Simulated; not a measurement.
The calculation used an electronic-structure code, DFT PBE, scalar-relativistic, plane waves, PAW, and for the lanthanide a 4f-in-core norm-conserving potential. Settings: cutoff 690 eV, Γ-centred meshes spaced at most about 0.3 Å⁻¹, and about 0.25 Å⁻¹ or finer for metals (2π included), Gaussian smearing. No spin polarisation.

These are static total energies at zero pressure.

Two forms of Ba3HoAg were relaxed alike.

A. Space group Pm-3m (No. 221), cubic, a = 6.379 Å. Around Ba lie 2 Ag at 3.19 Å, 4 Ho at 4.51 Å and 8 Ba at 4.51 Å; around Ho lie 12 Ba at 4.51 Å; around Ag lie 6 Ba at 3.19 Å.

B. Space group Pm-3m (No. 221), cubic, a = 6.440 Å. Ba is surrounded by 2 Ho at 3.22 Å, 4 Ag at 4.55 Å and 8 Ba at 4.55 Å; Ho is surrounded by 6 Ba at 3.22 Å; Ag is surrounded by 12 Ba at 4.55 Å.

**Question.** Which placement of the atoms is lower in energy, and by how much?

**Answer.** A is lower, by 0.46 eV/atom. The two share one framework of sites and differ in which element sits where. A has the antiperovskite type, space group Pm-3m (No. 221), 51.9 Å³/atom and no gap on its mesh; B has the antiperovskite type, space group Pm-3m (No. 221), 53.4 Å³/atom and no gap. Counting all near atoms (those within 1.25 times the shortest distance at each site; a plus sign parts nearer from farther groups), A has Ba 2, Ho 12+8, Ag 6 and B has Ba 2, Ho 6, Ag 12+8. Even the lower one lies +0.24 eV/atom against the reference forms of the elements (uncorrected), so neither is stable at this level. Both come from invented guesses.

The lanthanide is trivalent by construction, without f bands, f moments or other valences.
